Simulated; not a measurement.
## ZrPt (CsCl-type structure)

Computed with an electronic-structure code (plane waves, PAW, 420 eV cutoff): PBE, scalar-relativistic, no spin polarisation, Γ-centred 10×10×10 mesh, 0.05 eV Gaussian smearing; PAW files: the program's generated set soft_2.

```
Zr Pt
1.0
     3.35440    0.00000    0.00000
     0.00000    3.35440    0.00000
     0.00000    0.00000    3.35440
Zr Pt
1 1
Direct
  0.00000 0.00000 0.00000
  0.50000 0.50000 0.50000
```

The start was a prototype's sites filled with these elements; the Crystallography Open Database holds the compound in this structure.

The run above is the reference. The same cell was run again with other input settings; several of them aren't fit for production, so the rows show the settings' effect and aren't properties of the material.

| keys changed | outcome | ΔE (meV/atom) | P (GPa) | gap on the mesh (eV) | cell moment (μB) | largest force component (eV/Å) | SCF iterations | rough core-seconds | new warnings |
| --- | --- | --- | --- | --- | --- | --- | --- | --- | --- |
| none (reference) | converged | 0.0 | 0.0 | metal | – | 0.000 | – | – | – |
| kpoints.mp_grid.grid: [10, 10, 10] → [5, 5, 5]; scf.initial_density.chi_scale: 0.3 | converged | 41.7 | 1.3 | metal | – | 0.000 | 9 | 1 | – |
| scf.convergence.dr2_threshold: 1e-06; kpoints.mp_grid.shift: [0.5, 0.5, 0.5] | converged | 6.3 | 0.1 | metal | – | 0.000 | 6 | 1.9 | force scf threshold loose; stress scf threshold loose |
| scf.mixing.preconditioner: "kerker_dos"; hamiltonian.hubbard: {"sites": [{"species": "Zr", "l": "d", "u_eff": 6.0}], "double_counting": "fll"} | converged | – | 9.7 | metal | – | 0.000 | 10 | 6 | filled band counts differ across k points |
| scf.mixing.algorithm: "msr1"; scf.mixing.beta: 0.2; scf.mixing.ndim: 8; kpoints.mp_grid.shift: [0.5, 0.5, 0.5] | converged | 6.3 | 0.1 | metal | – | 0.000 | 6 | 2.1 | – |
| basis.ecutwfc: 420 → "600 eV"; scf.mixing.algorithm: "msr1"; scf.mixing.beta: 0.05 | converged | -1.3 | 0.0 | metal | – | 0.000 | 7 | 4 | – |
| basis.xc_grid: 3; scf.n_extra_bands: 4; scf.mixing.preconditioner: "none" | converged | 0.0 | 0.0 | metal | – | 0.000 | 7 | 2.6 | – |

ΔE is the energy with the smearing extrapolated to zero. It is left out where the change alters the Hamiltonian or the spin treatment. The varied runs start from atomic densities (corrected by the program's trained start where that serves), with the default search for lower states unless a row changes it.

What happens with these changes: scf.occupations.width: 0.05 → null; scf.occupations.method: "gaussian" → "tetrahedron_uncorrected"?

outcome converged, ΔE (meV/atom) 38.3, P (GPa) 0.6, gap on the mesh (eV) metal, largest force component (eV/Å) 0.000, SCF iterations 6, rough core-seconds 2.4, new warnings band table not solved further.

What happens with these changes: scf.mixing.preconditioner: "none"; hamiltonian.hubbard: {"sites": [{"species": "Zr", "l": "d", "u_eff": 1.0}], "double_counting": "fll"}; scf.eigensolver.kind: "davidson"?

outcome converged, P (GPa) 1.2, gap on the mesh (eV) metal, largest force component (eV/Å) 0.000, SCF iterations 11, rough core-seconds 7, new warnings filled band counts differ across k points.

1 further run (cut off, refused for memory, with changed atoms or starts, or in doubt) is left out.

Of the reference: No spin–orbit coupling, a notable omission for heavy elements. The relaxed cell is 4 % larger in volume than the cell of this structure in the Crystallography Open Database (18.13 Å³/atom, 1964).

Hardware used for the timed runs behind this: 2 threads of Arm Neoverse V1. The hosts were shared, and the program was a development build.
